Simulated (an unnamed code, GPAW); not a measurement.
# Photoemission of H-terminated Si(111) with 2 oxygen atoms in back bonds of a 2×2 cell, part 3 of 4

Aim: core-level components, unfolded bands and work function of H-terminated Si(111) with 2 oxygen atoms in back bonds of a 2×2 cell.

The unnamed code and GPAW 26.7.0; DFT, PBE, plane-wave PAW, default files, scalar-relativistic (the session's first sound run).

So far, gap on the k-mesh (eV): step 2 (relaxing the atoms) 1.10.

## 3. Bands by layer (continued)

Shapes are the site's partial DOS without matrix elements, which overweights lines from ligand s bands. Table of intensity by emission energy less the core level's binding energy, zero at the valence-band maximum; read off at these points; 7 of 9 lines; values in % of the unpolarised maximum:

```csv
emission energy less the core level's binding energy (eV),Si K-beta,"Si K-beta, E along x","Si K-beta, E along y","Si K-beta, E along z","Si L2,3",O K,"O K, E along x"
-22.0,0.415,0.436,0.415,0.394,0.416,0.205,0.159
-21.0,1.18,1.29,1.13,1.10,2.25,0.726,0.481
-20.0,2.00,1.87,2.40,1.74,3.13,1.10,0.558
-19.0,1.04,0.895,1.34,0.896,0.907,0.454,0.246
-18.0,0.492,0.464,0.555,0.458,0.405,0.248,0.210
-17.0,0.427,0.420,0.448,0.413,0.395,0.252,0.239
-16.0,0.464,0.463,0.473,0.455,0.479,0.298,0.295
-15.0,0.558,0.562,0.563,0.548,0.654,0.384,0.387
-14.0,0.728,0.739,0.734,0.711,1.01,0.537,0.548
-13.0,1.07,1.10,1.08,1.03,1.93,0.864,0.890
-12.0,2.15,2.22,2.18,2.04,8.69,2.12,2.20
-11.0,6.32,6.69,6.57,5.71,48.7,11.9,12.6
-10.0,12.8,13.6,13.4,11.2,85.1,23.7,25.0
-9.0,16.6,18.1,18.0,13.6,92.3,21.3,22.1
-8.0,16.6,18.2,18.0,13.7,60.0,23.8,27.4
-7.0,24.9,22.8,22.7,29.1,59.1,35.1,34.5
-6.0,31.8,29.0,27.3,39.1,53.4,52.5,41.7
-5.0,34.0,30.8,29.4,42.0,30.0,84.7,90.6
-4.0,61.0,55.9,55.9,71.3,19.9,92.5,83.9
-3.0,86.8,83.0,83.0,94.3,16.1,52.1,53.8
-2.6,96.5,95.0,94.0,101,14.8,37.5,38.7
-2.3,99.9,101,99.7,98.9,14.2,31.8,32.7
-2.2,99.8,102,100,97.5,13.9,30.6,31.6
-2.0,98.0,101,99.0,94.3,13.0,28.6,30.1
-1.0,65.5,72.3,70.4,53.9,5.61,26.0,31.8
0.0,21.2,25.7,26.1,11.8,1.23,10.6,11.6
1.0,4.66,5.18,5.20,3.60,0.291,1.15,1.21
```

Sums over each group's atoms; left-over states aren't shared out by site. Site centres, by row:

```csv
group,element,shell,occupied states,centre of occupied part (eV),centre up to the window's top (eV)
adsorbate,H,1s,4.18,-4.602,-2.521
adsorbate,O,2s,3.291,-18.53,-17
adsorbate,O,2p,10.21,-5.178,-4.79
layer 1,Si,3s,4.379,-8.456,-5.707
layer 1,Si,3p,10.08,-4.333,-1.746
layer 2,Si,3s,4.565,-8.144,-5.143
layer 2,Si,3p,10.47,-4.235,-1.612
layer 3,Si,3s,4.773,-7.788,-4.845
layer 3,Si,3p,11.17,-3.651,-1.184
middle,Si,3s,4.738,-7.856,-4.796
middle,Si,3p,11.11,-3.68,-1.114
other layers,Si,3s,9.308,-7.989,-4.899
other layers,Si,3p,22.04,-3.632,-1.081
other layers,H,1s,4.165,-5.083,-2.683
```

Window up to 4.9 eV. Shell moments, by row:

```csv
element,shell,occupied states an atom,centre of occupied part (eV),rms width of occupied part (eV),centre up to the window's top (eV),rms width up to the window's top (eV)
H,1s,1.043,-4.842,2.354,-2.603,4.276
O,2s,1.645,-18.53,4.593,-17,7.127
O,2p,5.106,-5.178,2.712,-4.79,3.182
Si,3s,1.157,-8.031,2.792,-5.033,5.522
Si,3p,2.703,-3.85,2.957,-1.289,4.248
```

Shapes are the site's partial DOS without matrix elements, which overweights lines from ligand s bands. Emission peaks, by row:

```csv
line,energy (eV),height (%)
Si K-beta,-2.249,100
"Si K-beta, E along x",-5.999,29.05
"Si K-beta, E along x",-2.149,101.8
"Si K-beta, E along y",-6.099,27.32
"Si K-beta, E along y",-2.199,100.3
"Si K-beta, E along z",-6.199,39.31
"Si K-beta, E along z",-2.549,100.8
"Si L2,3",-9.349,100
"Si L2,3",-6.499,62.77
"Si L2,3",-3.649,20.92
O K,-10.05,23.76
O K,-7.149,35.5
O K,-4.299,100
O K,-0.8492,26.62
"O K, E along x",-10.05,25.06
"O K, E along x",-7.299,37.55
"O K, E along x",-4.599,97.28
"O K, E along x",-0.8992,32.17
"O K, E along y",-10.1,30.73
"O K, E along y",-7.149,33.66
"O K, E along y",-5.399,70.04
"O K, E along y",-3.449,78.47
"O K, E along y",-0.6492,35.32
"O K, E along z",-9.249,17.03
"O K, E along z",-4.299,134
```

Recipe: projected DOS times atomic cross section and asymmetry factor (linear light, 0° from the polarisation), occupied states only, Fermi edge at 300 K, a Lorentzian width of 0.05 eV growing by 0.03 eV per eV of binding energy, and a resolution of 0.45 eV. Each atom is damped by exp[−depth/(λ cos θ)], θ = 60° from the normal, λ from the universal curve. Curves are cut 10 eV under the photon energy, above any shell that the free atom's threshold puts out of reach, or at the lower edge of the window: 11.2 eV at 21.2 eV, 22.4 eV at 40.8 eV, 22.4 eV at 1486.7 eV, 22.4 eV at 2150 eV and 22.4 eV at 8047.8 eV. Matrix elements of the solid and inelastic losses aren't modelled, nor non-dipole terms, which matter above 3 keV.

Share of each shell in the spectrum's area (%), by photon energy:

```csv
shell,21.2 eV,40.8 eV,1486.7 eV,2150 eV,8047.8 eV
H 1s,31.2,7.1,0.1,0.1,0.0
O 2s,0.0,7.6,20.0,18.2,12.5
O 2p,56.0,72.8,2.1,1.3,0.2
Si 3s,4.9,6.3,61.9,68.9,84.2
Si 3p,7.9,6.2,15.9,11.5,3.0
```

Regions along c: top from 15.5 to 21.6 Å, middle from 10.2 to 14.5 Å, bottom from 3.0 to 9.1 Å. The top region's edge passes close to a layer, so the weights are only a guide.

The largest force component on a free atom is 0.020 eV/Å, so the atoms are at rest for these settings too.

## 4. GPAW: core holes

This step: DFT, PBE, PAW datasets of GPAW, plane waves, scalar-relativistic (GPAW 26.7.0).

Core holes in GPAW use datasets generated with one core electron removed, a separate route to the same levels.

Input file run.py:

```python
import json
import numpy as np
from ase import Atoms
from ase.parallel import paropen
from gpaw import GPAW, PW, FermiDirac, Mixer, MixerDif, setup_paths

setup_paths.insert(0, '.')
atoms = Atoms(['H', 'H', 'H', 'H', 'Si', 'Si', 'Si', 'Si', 'O', 'O', 'Si', 'Si', 'Si', 'Si', 'Si', 'Si', 'Si', 'Si', 'Si', 'Si', 'Si', 'Si', 'Si', 'Si', 'Si', 'Si', 'Si', 'Si', 'Si', 'Si', 'H', 'H', 'H', 'H'],
              cell=[[7.67918, 0.0, 0.0], [3.83959, 6.650365, 0.0], [0.0, 0.0, 24.483777]],
              scaled_positions=[[0.175737, -0.087869, 0.720687], [0.478938, 0.006443, 0.694395], [0.002208, 0.498896, 0.691247], [0.478938, 0.514618, 0.694395], [0.079771, -0.039885, 0.665747], [0.486957, 0.004437, 0.633063], [0.000572, 0.499714, 0.630005], [0.486957, 0.508607, 0.633063], [0.926549, 0.199937, 0.659898], [0.926549, 0.873514, 0.659898], [0.819352, 0.35399, 0.606525], [0.331052, 0.334474, 0.59995], [0.819352, 0.826658, 0.606525], [0.328833, 0.835584, 0.599777], [0.8344, 0.324469, 0.508862], [0.331819, 0.33409, 0.504622], [0.8344, 0.841131, 0.508862], [0.331417, 0.834292, 0.504442], [0.163929, 0.167799, 0.473489], [0.664663, 0.167669, 0.47297], [0.163929, 0.668272, 0.473489], [0.671513, 0.664243, 0.476321], [0.166667, 0.166667, 0.377546], [0.666667, 0.166667, 0.377546], [0.166667, 0.666667, 0.377546], [0.666667, 0.666667, 0.377546], [0.0, 0.0, 0.345535], [0.5, 0.0, 0.345535], [0.0, 0.5, 0.345535], [0.5, 0.5, 0.345535], [0.0, 0.0, 0.285904], [0.5, 0.0, 0.285904], [0.0, 0.5, 0.285904], [0.5, 0.5, 0.285904]],
              pbc=(True, True, False))
params = dict(mode=PW(500),
              xc='PBE',
              kpts={'size': (3, 3, 1), 'gamma': True},
              occupations=FermiDirac(0.02),
              nbands=-24,
              maxiter=200,
              txt='gs.txt',
              mixer=Mixer(0.05, 8, 80),
              poissonsolver={'dipolelayer': 'xy'})
atoms.calc = calc = GPAW(**params)
atoms.get_potential_energy()
ef = calc.get_fermi_level()
nk, ns = len(calc.get_ibz_k_points()), calc.get_number_of_spins()
out = dict(free=atoms.get_potential_energy(force_consistent=True), ef=ef, nel=calc.get_number_of_electrons(), cell=atoms.cell[:], frac=atoms.get_scaled_positions(wrap=False),
           eig=[[calc.get_eigenvalues(k, s) for k in range(nk)] for s in range(ns)], forces=atoms.get_forces(apply_constraint=False))
out['v'] = calc.get_electrostatic_potential().mean(axis=(0, 1))
out['site_potential'] = calc.get_atomic_electrostatic_potentials()
e0 = out['free'] + calc.get_reference_energy()
out['levels'] = {}
for i in [9, 4, 7, 10]:
    hole = atoms.copy()
    hole.calc = GPAW(**{**params, 'charge': -1, 'txt': f'hole{i}.txt', 'setups': {**params.get('setups', {}), i: 'hole' + params.get('setups', {}).get(atoms[i].symbol, '')}})
    out['levels'][i] = hole.get_potential_energy(force_consistent=True) + hole.calc.get_reference_energy() - e0
    with paropen('out.json', 'w') as f:
        json.dump(out, f, default=lambda a: a.tolist())
```

Launch:

```
$ gpaw-setup -f PBE H > setup.log
$ gpaw-setup -f PBE Si > setup.log
$ gpaw-setup -f PBE O > setup.log
$ gpaw-setup -f PBE --core-hole=2p,1.0 --name=hole Si > setup.log
$ gpaw-setup -f PBE --core-hole=1s,1.0 --name=hole O > setup.log
$ OMP_NUM_THREADS=1 mpirun -n 8 gpaw python run.py > run.log
```

Numbers of over 12 decimals in the logs are rounded to 6 here.

What it wrote:

```text
__  _  _
 | _ |_)|_||  |
 |__||  | ||/\| - 26.7.0

units:  Angstrom and eV
cores:  8
OpenMP: True

Versions:

Paths:

Git-hashes:

OMP_NUM_THREADS: 1

Environment variables:
  GPAW_CPUPY:          False
  GPAW_DEBUG:          False
  GPAW_MPI_BACKEND:    cgpaw
  GPAW_MPI_OPTIONS:    None
  GPAW_NO_C_EXTENSION: False
  GPAW_NO_GPU_MPI:     False
  GPAW_TRACE:          False
  GPAW_USE_GPUS:       False

Input parameters:
  mode=PW(ecut=500.0),
  kpts=MonkhorstPack(size=(3, 3, 1), gamma=True),
  maxiter=200,
  mixer=Pulay(name='pulay', nmaxold=8, beta=0.05, weight=80, sigma=0.015, g_ss=None),
  nbands=-24,
  occupations=Occupations(name='fermi-dirac', width=0.02, fixmagmom=False),
  poissonsolver=PoissonSolver(dipolelayer='xy'),
  xc=XC(name='PBE')

Diagonalizing LCAO Hamiltonian
Converting LCAO to pw mode

                                     O
              H         H
          H              Si       Si
              Si H      Si  O
        Si        Si        Si
                 Si      Si        Si

                  SiSi      Sii

             Si       Si
                    Si       Si
              Si        Si
             Si       Si
       Si     H  Si     H

       H         H

Atoms  # Å, Bohr magnetons
|    | symbol |         x |         y |         z |    initial magnetic moments |
|----|--------|-----------|-----------|-----------|-----------------------------|
|  0 |      H |  1.012135 | -0.584361 | 17.645140 | ( 0.0000,  0.0000,  0.0000) |
|  1 |      H |  3.702590 |  0.042848 | 17.001412 | ( 0.0000,  0.0000,  0.0000) |
|  2 |      H |  1.932512 |  3.317840 | 16.924337 | ( 0.0000,  0.0000,  0.0000) |
|  3 |      H |  5.653773 |  3.422398 | 17.001412 | ( 0.0000,  0.0000,  0.0000) |
|  4 |     Si |  0.459434 | -0.265250 | 16.300001 | ( 0.0000,  0.0000,  0.0000) |
|  5 |     Si |  3.756467 |  0.029508 | 15.499773 | ( 0.0000,  0.0000,  0.0000) |
|  6 |     Si |  1.923089 |  3.323280 | 15.424902 | ( 0.0000,  0.0000,  0.0000) |
|  7 |     Si |  5.692273 |  3.382422 | 15.499773 | ( 0.0000,  0.0000,  0.0000) |
|  8 |      O |  7.882813 |  1.329654 | 16.156795 | ( 0.0000,  0.0000,  0.0000) |
|  9 |      O | 10.469072 |  5.809187 | 16.156795 | ( 0.0000,  0.0000,  0.0000) |
| 10 |     Si |  7.651128 |  2.354163 | 14.850023 | ( 0.0000,  0.0000,  0.0000) |
| 11 |     Si |  3.826451 |  2.224374 | 14.689042 | ( 0.0000,  0.0000,  0.0000) |
| 12 |     Si |  9.465979 |  5.497577 | 14.850023 | ( 0.0000,  0.0000,  0.0000) |
| 13 |     Si |  5.733468 |  5.556939 | 14.684806 | ( 0.0000,  0.0000,  0.0000) |
| 14 |     Si |  7.653336 |  2.157837 | 12.458864 | ( 0.0000,  0.0000,  0.0000) |
| 15 |     Si |  3.830866 |  2.221820 | 12.355053 | ( 0.0000,  0.0000,  0.0000) |
| 16 |     Si |  9.637106 |  5.593828 | 12.458864 | ( 0.0000,  0.0000,  0.0000) |
| 17 |     Si |  5.748350 |  5.548346 | 12.350645 | ( 0.0000,  0.0000,  0.0000) |
| 18 |     Si |  1.903120 |  1.115925 | 11.592799 | ( 0.0000,  0.0000,  0.0000) |
| 19 |     Si |  5.747847 |  1.115060 | 11.580092 | ( 0.0000,  0.0000,  0.0000) |
| 20 |     Si |  3.824731 |  4.444253 | 11.592799 | ( 0.0000,  0.0000,  0.0000) |
| 21 |     Si |  7.707090 |  4.417458 | 11.662137 | ( 0.0000,  0.0000,  0.0000) |
| 22 |     Si |  1.919799 |  1.108396 |  9.243752 | ( 0.0000,  0.0000,  0.0000) |
| 23 |     Si |  5.759389 |  1.108396 |  9.243752 | ( 0.0000,  0.0000,  0.0000) |
| 24 |     Si |  3.839594 |  4.433579 |  9.243752 | ( 0.0000,  0.0000,  0.0000) |
| 25 |     Si |  7.679184 |  4.433579 |  9.243752 | ( 0.0000,  0.0000,  0.0000) |
| 26 |     Si |  0.000000 |  0.000000 |  8.460002 | ( 0.0000,  0.0000,  0.0000) |
| 27 |     Si |  3.839590 |  0.000000 |  8.460002 | ( 0.0000,  0.0000,  0.0000) |
| 28 |     Si |  1.919795 |  3.325182 |  8.460002 | ( 0.0000,  0.0000,  0.0000) |
| 29 |     Si |  5.759385 |  3.325182 |  8.460002 | ( 0.0000,  0.0000,  0.0000) |
| 30 |      H |  0.000000 |  0.000000 |  7.000010 | ( 0.0000,  0.0000,  0.0000) |
| 31 |      H |  3.839590 |  0.000000 |  7.000010 | ( 0.0000,  0.0000,  0.0000) |
| 32 |      H |  1.919795 |  3.325182 |  7.000010 | ( 0.0000,  0.0000,  0.0000) |
| 33 |      H |  5.759385 |  3.325182 |  7.000010 | ( 0.0000,  0.0000,  0.0000) |

Unit cell  # Å
| periodic |        x |        y |         z |   lengths |    angles |
|----------|----------|----------|-----------|-----------|-----------|
|      yes | 7.679180 | 0.000000 |  0.000000 |  7.679180 | 90.000000 |
|      yes | 3.839590 | 6.650365 |  0.000000 |  7.679180 | 90.000000 |
|       no | 0.000000 | 0.000000 | 24.483777 | 24.483777 | 60.000000 |

Number of symmetries: 1
Symmetry operations  # r_c * U_cc + t_c -> r_c
|   | kind |            matrix            |
|---|------|------------------------------|
| 0 |  E   |  1, 0, 0,  0, 1, 0,  0, 0, 1 |

BZ-sampling:
  Number of BZ points: 9
  Number of IBZ points: 5

  Monkhorst-Pack size: [3, 3, 1]
  Monkhorst-Pack shift: [0, 0, 0]

K-points  # in reciprocal-cell coordinates
|   |                                coordinates |     weight |
|---|--------------------------------------------|------------|
| 0 | (  0.00000000,   0.00000000,   0.00000000) | 0.11111111 |
| 1 | (  0.00000000,   0.33333333,   0.00000000) | 0.22222222 |
| 2 | (  0.33333333,  -0.33333333,   0.00000000) | 0.22222222 |
| 3 | (  0.33333333,   0.00000000,   0.00000000) | 0.22222222 |
| 4 | (  0.33333333,   0.33333333,   0.00000000) | 0.22222222 |

Plane wave coefficients: 31824
Cutoff: 500.0 eV

Spin-components: 1 (collinear spins)
Bands:           82
Projectors:      154
Spin-degeneracy: 2
Datatype:        complex128

  Storage: CPU
  Wave functions: 207_263_200 bytes (25_907_900 per core)
  Projectors: 141_545_600 bytes (17_693_200 per core)

Parallelization:
  kpt:    1
  domain: 8
  band:   1

Density:
  Valence electrons: 116.0
  Components: 1
  Grid points: [ 40  40 128]
  Charge: 0.0  # |e|

Potential:
  Grid points: [ 40  40 128]

species:
  H:
    name:    Hydrogen
    Z:       1.0
    valence: 1
    core:    0
    charge:  0.0  # [|e|]
    compensation charges:
      type: gauss
      rc: 0.15  # [Å]
      lmax: 2
    cutoffs:
      filter: 0.85  # [Å]
      core: 0.53  # [Å]
    projectors
    | kind |    occ | energy [eV] | rcut [Å] |
    |------|--------|-------------|----------|
    |   1s |  1.000 |      -6.494 |    0.476 |
    |    s |        |      20.717 |    0.476 |
    |    p |        |       0.000 |    0.476 |

    Using partial waves for H as LCAO basis

  Si:
    name:    Silicon
    Z:       14.0
    valence: 4
    core:    10
    charge:  0.0  # [|e|]
    compensation charges:
      type: gauss
      rc: 0.33  # [Å]
      lmax: 2
    cutoffs:
      filter: 1.86  # [Å]
      core: 2.06  # [Å]
    projectors
    | kind |    occ | energy [eV] | rcut [Å] |
    |------|--------|-------------|----------|
    |   3s |  2.000 |     -10.812 |    1.058 |
    |   3p |  2.000 |      -4.081 |    1.058 |
    |    s |        |      16.399 |    1.058 |
    |    p |        |      23.131 |    1.058 |
    |    d |        |       0.000 |    1.058 |

    Using partial waves for Si as LCAO basis

  O:
    name:    Oxygen
    Z:       8.0
    valence: 6
    core:    2
    charge:  0.0  # [|e|]
    compensation charges:
      type: gauss
      rc: 0.21  # [Å]
      lmax: 2
    cutoffs:
      filter: 1.17  # [Å]
      core: 0.83  # [Å]
    projectors
    | kind |    occ | energy [eV] | rcut [Å] |
    |------|--------|-------------|----------|
    |   2s |  2.000 |     -23.961 |    0.688 |
    |   2p |  4.000 |      -9.029 |    0.598 |
    |    s |        |       3.251 |    0.688 |
    |    p |        |      18.182 |    0.598 |
    |    d |        |       0.000 |    0.619 |

    Using partial waves for O as LCAO basis

Reference energy: -193453.893971  # eV

eigensolver:
  PPCG
  Converge bands: occupied
  niter=2

density mixing:
  Pulay-Mixer
  Linear mixing parameters: 0.05
  Old densities: 8
  Fourier metric: weight=80, sigma=0.015

occupation numbers:
  Fermi-Dirac:
    width: 0.0200  # eV

<gpaw.new.pw.poisson.DipoleLayerPWPoissonSolver object at 0x52e9ef7408f0>
xc functional:
  name: PBE with 2 nearest neighbor stencil

convergence criteria:
- Maximum [total energy] change in last 3 cyles: 0.0005 eV / valence electron
- Maximum integral of absolute [dens]ity change: 0.0001 electrons / valence electron
- Maximum integral of absolute [eigenst]ate change: 4e-08 eV^2 / valence electron
maximum number of iterations: 200

SCF iterations
|iter     |      energy | eigst |  dens |
|---------|-------------|-------|-------|
|iter:   1| -175.807563 | +0.12 |       |
|iter:   2| -175.028873 | -1.53 | -0.74 |
|iter:   3| -171.254166 | -1.39 | -0.76 |
|iter:   4| -170.808091 | -2.69 | -0.99 |
|iter:   5| -170.380619 | -2.46 | -1.07 |
|iter:   6| -170.226698 | -2.62 | -1.31 |
|iter:   7| -170.241548 | -3.30 | -1.66 |
|iter:   8| -170.214529c| -3.42 | -1.89 |
|iter:   9| -170.220881c| -3.84 | -2.00 |
|iter:  10| -170.217934c| -4.26 | -2.31 |
|iter:  11| -170.218515c| -4.63 | -2.45 |
|iter:  12| -170.217925c| -4.71 | -2.69 |
|iter:  13| -170.217936c| -5.34 | -3.02 |
|iter:  14| -170.217876c| -6.02 | -3.35 |
|iter:  15| -170.217875c| -6.99 | -3.56 |
|iter:  16| -170.217880c| -7.16 | -3.61 |
|iter:  17| -170.217885c| -7.37 | -3.79 |
|iter:  18| -170.217886c| -7.63c| -3.99 |
|iter:  19| -170.217887c| -7.94c| -4.04c|

Converged in 19 steps
Energy contributions relative to reference atoms: (reference = -193453.893971)

Energy contributions:
  Kinetic:         246.750227
  Coulomb:        -224.100859
  Zero:             -0.280400
  External:          0.000000
  Xc:             -192.586854
  Entropy:          -0.000000
  Spinorbit:         0.000000
  ----------------------------
  Free energy:    -170.217887
  Extrapolated:   -170.217887

dipole moment: (-84.493895, -40.572083, -0.113886)  # |e|*Ang

Fermi level: -0.270
Eigenvalues  # (at kpt = [0.000, 0.000, 0.000])
| band index |      eig [eV] | occ [0-2] |
|------------|---------------|-----------|
|          0 |       -21.374 |     2.000 |
|        ... |               |           |
|         50 |        -2.057 |     2.000 |
|         51 |        -1.974 |     2.000 |
|         52 |        -1.683 |     2.000 |
|         53 |        -1.560 |     2.000 |
|         54 |        -1.421 |     2.000 |
|         55 |        -1.066 |     2.000 |
|         56 |        -0.917 |     2.000 |
|         57 |        -0.813 |     2.000 |
|         58 |         0.288 |     0.000 |
|         59 |         0.428 |     0.000 |
|         60 |         0.472 |     0.000 |
|         61 |         0.626 |     0.000 |
|         62 |         0.939 |     0.000 |
|         63 |         0.987 |     0.000 |
|         64 |         1.129 |     0.000 |
|         65 |         1.143 |     0.000 |
|        ... |               |           |
|         81 |         3.097 |     0.000 |

Gap: 1.100 eV
Transition (v -> c):
  (s=0, k=0, n=57, [0.00, 0.00, 0.00]) -> (s=0, k=0, n=58, [0.00, 0.00, 0.00])
No difference between direct/indirect transitions
vacuum-level: 4.067  # V
Workfunctions: 4.537, 4.137 eV (top, bottom)

Forces  # eV/Ang
|        x |        y |        z |
|----------|----------|----------|
|  0.02275 | -0.01292 |  0.04834 |  # H    0
| -0.00005 | -0.00223 |  0.04564 |  # H    1
| -0.00529 |  0.00310 |  0.04745 |  # H    2
|  0.00195 |  0.00121 |  0.04568 |  # H    3
|  0.41199 | -0.23871 |  0.02653 |  # Si   4
|  0.00097 |  0.01303 | -0.02575 |  # Si   5
|  0.01109 | -0.00610 | -0.02663 |  # Si   6
| -0.01104 | -0.00734 | -0.02529 |  # Si   7
| -0.01457 |  0.21062 |  0.21919 |  # O    8
| -0.18912 | -0.09209 |  0.21918 |  # O    9
| -0.05448 |  0.17023 | -0.24519 |  # Si  10
|  0.00035 |  0.00002 | -0.00312 |  # Si  11
| -0.17439 | -0.03782 | -0.24548 |  # Si  12
| -0.00589 |  0.00340 |  0.01408 |  # Si  13
| -0.00094 |  0.00210 |  0.01449 |  # Si  14
|  0.00161 | -0.00083 | -0.00155 |  # Si  15
[...]
| -0.00130 |  0.00082 |  0.84459 |  # Si  26
|  0.02441 |  0.05134 |  0.92958 |  # Si  27
|  0.01305 | -0.00746 |  0.84931 |  # Si  28
| -0.03221 | -0.04671 |  0.92958 |  # Si  29
|  0.00016 | -0.00013 | -0.83133 |  # H   30
| -0.01890 | -0.02795 | -0.82522 |  # H   31
| -0.00632 |  0.00361 | -0.83230 |  # H   32
|  0.01473 |  0.03029 | -0.82522 |  # H   33

```

This step gave:

| Item | Value |
| --- | --- |
| free energy | -170.2179 eV |
| Fermi energy | -0.2701 eV |
| gap on the k-mesh | 1.100 eV |
| ionisation potential, upper face | 5.080 eV |
| upper vacuum level less the lowest empty level (Kohn–Sham affinity) | 3.979 eV |
| ionisation potential, lower face | 4.680 eV |

[end of part 3 of 4]

[Logs are printed without paths, hosts, clocks, repeated set-up lines and the standing remarks that a program may print on its own settings, such as how far it seeks lower states.]

[Hosts, paths, dates, database ids (printed as entryN), source tags and the programs' standing remarks are cut or masked in the printed files.]

[Maps of the electrostatic potential energy from the unnamed code leave out the sawtooth potential of an applied field or a dipole correction, so their vacuum need not be flat; work functions include it.]
